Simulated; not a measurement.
**Orderings of Gd2ZrN3 on the rock salt lattice**

Method: DFT PBE, scalar-relativistic, plane waves, PAW. All cells share a 420 eV cutoff and Γ-centred k meshes spaced about 0.3 Å⁻¹ or finer (0.25 for metals, 2π included). Spin is collinear.

These are static total energies at zero pressure. Each row is a relaxed arrangement of Gd and Zr on shared sites of the rock salt type. The column n gives the unlike atoms among the 12 nearest shared sites, averaged over those sites; energies count from the lowest row.

```csv
row,space group,source,atoms,n (of 12),V (Å³/atom),gap on mesh (eV),moments,ΔE (meV/atom)
1,P4/nmm (No. 129),invented,12,2.67,14.26,0,"parallel, 6.8 μB",46.4
2,P-3m1 (No. 164),invented,6,4.00,14.12,0,"parallel, 6.8 μB",0.0
3,I4/mmm (No. 139),invented,6,5.33,14.21,0,"parallel, 6.8 μB",?
4,Immm (No. 71),invented,6,6.67,14.13,0,"parallel, 6.8 μB",11.6
```

The cell of row 3:

```xyz
6
Lattice="-1.7145 1.7145 7.2530 1.7145 -1.7145 7.2530 1.7145 1.7145 -7.2530" Properties=species:S:1:pos:R:3 pbc="T T T"
Gd    0.0000    0.0000    4.8783
Gd    0.0000    0.0000    9.6277
Zr    0.0000    0.0000    0.0000
N     0.0000    0.0000    2.2727
N     0.0000    0.0000   12.2333
N     0.0000    0.0000    7.2530
```

Problem. Take rows 1 and 4 to fix a model with nearest pairs alone, and estimate the missing value.

Solution. The slope is (11.6 − 46.4)/(6.67 − 2.67) = -8.7 meV/atom for each unlike neighbour. At n = 5.33 that gives 46.4 + (-8.7) × (5.33 − 2.67) = 23.3 meV/atom. The computed value is 39.9 meV/atom, so the model is off by -16.6. Nearest pairs aren't enough here: farther pairs and the strain of relaxing around atoms of unlike size count too.

For metals, differences of a few meV/atom aren't resolved. The 4f shell of Gd is treated without a Hubbard U, which places its levels poorly. The magnetic state reached may not be the lowest. Only small cells were tried; in real samples the shared sites are often disordered. Some structure types and database cells were kept out of the candidates from the start, so a known form may be missing.

Wall-clock times, where recorded: PBE cell relaxation (8 runs, 6 to 12 atoms), 14 s to 4.7 min each on one thread; PBE phonon run, 13 min on 3 threads. They ran on AMD EPYC 9R45 (Zen 5). Launch command of the longest: `dft run input.yaml --threads 3 --pin off --max-ram 7680MiB --backend cpu --events-out ev --progress --plain --runs-dir out`. This isn't a like-for-like benchmark. The hosts were shared, and the program was a development build.
